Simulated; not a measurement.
# GeTeI₆ in 8 trial structures

GeTeI₆ was placed in 8 structures, borrowed from other compounds or built from prototypes, and relaxed with PBEsol and then r2SCAN+rVV10 in a plane-wave code, symmetry kept. Energies are static, from a final single point; gaps are the least over its mesh and special points. All cells are spin-unpolarised, without nuclear motion, and some may be hypothetical.

```tsv
start	ends in	volume (Å³/atom)	energy, r2SCAN+rVV10 (meV/atom)	gap, r2SCAN+rVV10 (eV)	shaken (PBEsol)
LaAlH6 type (No. 166)	R-3m	51.65	40	unsettled	not tested
TiAlNi6 type (No. 123)	P4/mmm	35.39	443	metal	falls 489 meV
MgTiF6 type (No. 148)	R-3	38.31	10	0.51	returns (8 atoms)
CuSnF6 type (No. 2)	R-3	38.33	10	0.51	returns (8 atoms)
KCrF6 type (No. 148)	R-3	42.34	0	1.50	returns (8 atoms)
TiCuF6 type (No. 2)	R-3	38.33	10	0.51	returns (8 atoms)
ZrCrF6 type (No. 139)	Fm-3m	49.55	155	metal	not tested
MgZrF6 type (No. 225)	Fm-3m	49.55	159	metal	not tested
```
Energies count from the lowest cell; the last column tells what a randomly displaced small cell does when relaxed without symmetry, which tests only the distortions that fit it.

Of the symmetric cells the lowest is the one started from KCrF6 type (No. 148), which ends in R-3 (No. 148), 10 meV an atom below the next (TiCuF6 type (No. 2)). Other structures, not tried here, could lie lower.

The start from MgTiF6 type (No. 148), CuSnF6 type (No. 2) relaxes into the same structure as TiCuF6 type (No. 2). The start from MgZrF6 type (No. 225) relaxes into the same structure as ZrCrF6 type (No. 139). The cells shaken are PBEsol's, whose volumes can differ from those tabled by ten per cent. The falls are PBEsol's, in meV an atom on the shaken cell's own mesh; a cell that falls isn't a minimum, and its place in the table may change once it distorts.

The cells in order of energy (the first three):
- KCrF6 type (No. 148): R-3, 42.34 Å³ an atom. Around Ge lie 6 I at 2.99 Å; around Te lie 6 I at 2.96 Å; around I lie 1 Te at 2.96 Å and 1 Ge at 2.99 Å.
- TiCuF6 type (No. 2): R-3, 38.33 Å³ an atom. Around Ge lie 6 I at 2.97 Å; around Te lie 6 I at 2.97 Å; around I lie 1 Te at 2.97 Å and 1 Ge at 2.97 Å.
- LaAlH6 type (No. 166): R-3m, 51.65 Å³ an atom. Around Ge lie 6 I at 3.01 Å; around Te lie 6 I at 2.96 Å; around I lie 1 Te at 2.96 Å and 1 Ge at 3.01 Å.

The lowest symmetric cell:
```
Ge Te I
1.0
     6.33220    3.65590    2.43875
    -6.33220    3.65590    2.43875
     0.00000   -7.31179    2.43875
Ge Te I
1 1 6
Direct
  0.00000 0.00000 0.00000
  0.50000 0.50000 0.50000
  0.44019 0.25076 0.06886
  0.25076 0.06886 0.44019
  0.93114 0.55981 0.74924
  0.74924 0.93114 0.55981
  0.55981 0.74924 0.93114
  0.06886 0.44019 0.25076
```

Spin-orbit coupling is left out, which matters wherever the heavy atoms make up the band edges.

For some runs the program warns that the potential is rough where the density is thin, which bears on the empty states there.

Wall times with 8 atoms in the input: r2SCAN+rVV10 single point (8 runs), 23 s to 2.3 min each; r2SCAN+rVV10 relaxation (8 runs), 78 s to 3.5 min each; PBEsol relaxation (13 runs), 32 s to 11 min each. They ran on 4 threads of various Arm Neoverse processors. Launch command: `dft run input.yaml --threads 4 --pin off --max-ram 4608MiB --backend cpu --events-out ev --progress --plain --runs-dir out`. The times give a sense of scale, and aren't a controlled comparison. The hosts were shared with other jobs. The program was a development build.
